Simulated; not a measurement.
Na3Sb (BiF3 type) (r2SCAN geometry), in the program:

```cif
data_structure
_symmetry_space_group_name_H-M 'P 1'
_symmetry_Int_Tables_number 1
_cell_length_a 5.2762
_cell_length_b 5.2762
_cell_length_c 5.2762
_cell_angle_alpha 60.000
_cell_angle_beta 60.000
_cell_angle_gamma 60.000
_cell_volume 103.86
loop_
_atom_site_label
_atom_site_type_symbol
_atom_site_fract_x
_atom_site_fract_y
_atom_site_fract_z
_atom_site_occupancy
Na1 Na 0.25000 0.25000 0.25000 1
Na2 Na 0.75000 0.75000 0.75000 1
Na3 Na 0.50000 0.50000 0.50000 1
Sb1 Sb 0.00000 0.00000 0.00000 1
```

G0W0@PBE with 390 empty bands, a screening cutoff of 140 eV and a 4×4×4 mesh (PAW, contour deformation) gives 1.051 eV over the mesh points, from a PBE gap of 0.481 eV; it sums over 411 bands with 387 plane waves in the screening and a wave cutoff of 420 eV. The G0W0 figures hold for the stated bands, cutoff and mesh and aren't extrapolated. No spin polarisation. The prototype was imposed, so other structures may be more stable.

Question: Estimate the gap with empty bands 168, screening cutoff 80 eV.

Answer: 1.026 eV (-0.025 eV), from a Kohn-Sham gap of 0.481 eV.

Question: Another run gave a Kohn-Sham gap of 0.481 eV and a G0W0 gap of 1.060 eV, summing over 738 bands with 725 plane waves in the screening and a wave cutoff of 420 eV. What was changed?

Answer: Empty bands 717, screening cutoff 210 eV. The counts of bands and plane waves show it.

Spin-orbit coupling is left out, which matters wherever the heavy atoms make up the band edges.

Time and hardware: 3 timed runs behind this (inputs of 4 atoms) took 29 s to 12 min of wall time each, on 2 threads of Intel Xeon Platinum 8375C (Ice Lake). Launch command: `dft run input.yaml --threads 2 --pin off --max-ram 3686MiB --backend cpu --events-out ev --progress --plain --runs-dir out`. The hosts were shared with other jobs. The program was a development build.
